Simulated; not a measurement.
The calculation used an electronic-structure code, DFT PBE, scalar-relativistic, plane waves, PAW. All cells share a 420 eV cutoff and Γ-centred k meshes spaced about 0.3 Å⁻¹ or finer (0.25 for metals, 2π included). These runs have no spin polarisation.

All energies are static (0 K, no zero-point motion).

Compare these two cells of Y5F, each relaxed at this level.

1.

```
Y F
1.0
     3.65386    0.00000    0.00000
    -1.82693    3.16433    0.00000
     0.00000    0.00000   14.37038
Y F
5 1
Direct
  0.66667 0.33333 0.89894
  0.33333 0.66667 0.10106
  0.00000 0.00000 0.50000
  0.33333 0.66667 0.70310
  0.66667 0.33333 0.29690
  0.00000 0.00000 0.00000
```

2.

```
Y F
1.0
     3.66069    0.00000    0.00000
    -1.83035    3.17025    0.00000
     0.00000    0.00000   29.44987
Y F
10 2
Direct
  0.66667 0.33333 0.74262
  0.00000 0.00000 0.64634
  0.00000 0.00000 0.83937
  0.33333 0.66667 0.45078
  0.66667 0.33333 0.54922
  0.66667 0.33333 0.93674
  0.33333 0.66667 0.06326
  0.00000 0.00000 0.16063
  0.33333 0.66667 0.25738
  0.00000 0.00000 0.35365
  0.66667 0.33333 0.02466
  0.33333 0.66667 0.97534
```

Question: Which would you expect to be lower, and how large is the difference?

Answer: Cell 2 is lower, by 76 meV/atom. Cell 1 has space group P-3m1 (No. 164), 27.7 Å³/atom and no gap on its mesh; cell 2 has space group P-3m1 (No. 164), 28.5 Å³/atom and no gap. Counting Y atoms around F (those within 1.25 times the shortest such distance or 1.15 times the sum of covalent radii, 1.27 where that leaves under three), cell 1 has F 6 and cell 2 has F 4. Both come from trial cells of a structure search.

A magnetic state wasn't ruled out in cells without spin, among them P-3m1 at 28.5 Å³/atom. Trial moments fell under 0.15 μB along the way in P-3m1; another start might hold them. Cell 2 has imaginary phonons (to 66i cm⁻¹), so it is a saddle point at this level. A kick in its own cell came back all the same. Other cells relaxed within their symmetry can be saddle points.

Wall time of the runs, where recorded: PBE single point (4 runs, 6 to 12 atoms), 7.1 to 28 s each on one thread; PBE cell relaxation (2 runs, 6 to 12 atoms), 16 to 41 s each on one thread; PBE phonon run, 10 min on 3 threads. They ran on AMD EPYC 9R45 (Zen 5). Launch command of the longest: `dft run input.yaml --threads 3 --pin off --max-ram 7680MiB --backend cpu --events-out ev --progress --plain --runs-dir out`. Each time covers all that its run computed. The hosts were shared, and the program was a development build.
